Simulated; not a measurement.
Structure relaxation of YIr2

The calculation used DFT PBE, scalar-relativistic, plane waves, PAW.

The start puts YIr2 on the AlB2 structure type (P6/mmm, No. 191), with Y in place of Al, Ir in place of B, at a guessed volume.

Input of the last, converged step (default PAW datasets):

```yaml
crystal:
  lattice:
    - [4.273547283, 0.0, 0.0]
    - [-2.1367736415, 3.7010005114, 0.0]
    - [0.0, 0.0, 3.9301499903]
  atoms:
    - { symbol: "Y", position: [0.0, 0.0, 0.0] }
    - { symbol: Ir, position: [0.3333333333, 0.6666666667, 0.5] }
    - { symbol: Ir, position: [0.6666666667, 0.3333333333, 0.5] }
basis:
  ecutwfc: 420
kpoints:
  mp_grid: { grid: [12, 12, 12] }
hamiltonian:
  xc: pbe
scf:
  occupations: { method: gaussian, width: 0.1 }
output:
  forces: true
  stress: true
  eigenvalues: true
relax:
  adjacent_minimum: "off"
  f_tol: 0.01
  max_steps: 80
  cell: { stress_tol: 0.05 }
```

Launched as:

```bash
dft run input.yaml --threads 1 --pin off --max-ram 2560MiB --backend cpu --events-out ev --progress --plain --runs-dir out
```

It took 26 s on 1 thread of Intel(R) Xeon(R) 6975P-C (Granite Rapids), on a shared host, peak memory 0.5 GiB.

End of the output:

```
SCF converged after 8 iterations
Free energy (F): -27720.940067 eV
Harris-Foulkes:  -27720.940067 eV  (|F-HF|=7.28e-12)
Internal energy: -27720.924602 eV  (E = F + TS)
E sigma→0 (E₀):  -27720.932335 eV
Entropy (-TS):   -0.015464 eV (-5.155 meV/atom)
Fermi energy:    15.937095 eV
--- Per-component energies (eV) ---
  E_band       = -511.889531
  E_kinetic    = 1547.247389
  E_local      = -3991.151166  (includes V_loc(G=0)·N_el)
  E_nonlocal   = 198.077117
  E_hartree    = 1524.915516
  E_xc         = -708.159414
  E_vxc        = -797.641814  (∫ρ·V_xc dr)
  E_paw        = -21272.826127  (= ΣΔE_a)
  E_vpaw       = -518.252226  (= ΣTr[D̂ρ^β])
  E_aug_tail   = 0.000136  (compensation charges beyond the density's cutoff)
  E_ewald      = -5019.028054
  E_smearing   = -0.015464  (= −TS)
  E_closure    = 0.000000  (closes the sum)
  Σ components = -27720.940067   (vs F -27720.940067, Δ=0.00e0)
--- Forces (eV/Å), atoms counted from 1 ---
  atom   1  Y      0.00000000     0.00000000     0.00000000
  atom   2  Ir     0.00000000     0.00000000     0.00000000
  atom   3  Ir     0.00000000     0.00000000     0.00000000
  max |Σ_I F_I| component: 2.78e-17 eV/Å
--- Stress (GPa, compression-positive) ---
       -0.001863       0.000000       0.000000
        0.000000      -0.001863       0.000000
        0.000000       0.000000       0.004813
  P = ⅓ Tr σ = 0.0004 GPa (0.004 kbar)
--- Relaxed structure (4 steps of the walk, 4 accepted, 1 SCFs on fresh bases) ---
  F+E_penalty+E_count = -27720.94006675 eV   max|allowed force component| = 1.419e-16 eV/Å   (the final SCF, on the basis selected at the relaxed cell)
  cell:  # Å, volume = 61.9338 Å³
    - [4.276112, 0.0, 0.0]
    - [-2.138056, 3.703222, 0.0]
    - [0.0, 0.0, 3.911098]
  atoms:
    - { symbol: Y, position: [0.000000, 0.000000, 0.0] }
    - { symbol: Ir, position: [0.333333, 0.666667, 0.500000] }
    - { symbol: Ir, position: [0.666667, 0.333333, 0.500000] }
```

Total energies depend on the potentials used, so only differences within one code and one set of settings carry meaning.

The result has space group P6/mmm (No. 191). Around Y lie 12 Ir at 3.15 Å; around Ir lie 3 Ir at 2.47 Å.

Against the elements it lies at -0.55 eV/atom. The zero of energy is the elements' standard structures at the same level; no fitted shifts are applied.

For metals, differences of a few meV/atom aren't resolved. Spin–orbit coupling is left out.

Symmetry constrained the relaxation, so the result can be a saddle point.